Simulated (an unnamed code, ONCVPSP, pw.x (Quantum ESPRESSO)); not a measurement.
# lithium: does the ONCV potential hold in the solid?

lithium (Li), optimised norm-conserving Vanderbilt (ONCV), made with ONCVPSP 4.0.1.1 (patched build) (PBEsol, scalar-relativistic). Core [He], reference 2s0.5 (charge +0.5). Waves: 2s: rc 2.85 bohr, ncon 3, nbas 7, qcut 2.9 1/bohr, 1 projector; p scattering state at 0.16 Ha: rc 3.00 bohr, ncon 4, nbas 9, qcut 2.6 1/bohr, 3 projectors, debl 1.1 Ha. Local part: polynomial inside 2.15 bohr (lpopt 5, dvloc0 0 Ha). Core correction: Teter function, fcfact 1.3, rcfact 1.4.

In the p channel the program set the typed energies aside and used 0.050, 1.150, 2.250 Ha.

Crystal test: fcc Li in pw.x 7.5, no spin, 13³ k-points, Fermi–Dirac smearing 0.01 Ry, cutoffs 50/200 Ry. The reference is all-electron LAPW (unnamed code) with the same functional, mesh and smearing; V0 and B0 come from Birch–Murnaghan fits to the pressures at five volumes. Errors are pseudo minus all-electron; Δ is the rms difference of the E(V) curves that follow from these fits, minima aligned, over ±6 % about the mean V0. Mesh and smearing are coarse, so the numbers serve the comparison and aren't converged zero-temperature values; the lattice is a test structure that the element need not adopt.

```tsv
V (Å³/atom)	P all-electron (GPa)	P pseudo (GPa)
19.310	0.70	0.24
19.818	0.30	-0.11
20.326	-0.05	-0.42
20.834	-0.37	-0.70
21.342	-0.65	-0.96
```

All-electron: a0 = 4.327 Å (V0 = 20.25 Å³/atom), B0 = 13.5 GPa.

Pseudopotential: mean pressure error (GPa): -0.38; a0 (Å): 4.284; a0 error (%): -1.00; B0 error (%): -2.1; Δ (meV/atom): 1.8. This is a poor potential for the solid.

Problem. At the middle volume, how do free energy and pressure move when the wave cutoff is lowered (ecutrho kept at four times it)?

Solution.

```json
{"cutoff (Ry)": "22", "shift of F (meV/atom)": "+2.6", "shift of P (GPa)": "+0.04"}
{"cutoff (Ry)": "30", "shift of F (meV/atom)": "+2.0", "shift of P (GPa)": "+0.03"}
{"cutoff (Ry)": "40", "shift of F (meV/atom)": "+0.8", "shift of P (GPa)": "+0.05"}
```

The run at the middle volume (84 k-points, 6 iterations) took about 6 s on one core of a shared host (Neoverse-V2, 96 threads, 742 GiB, load 83).
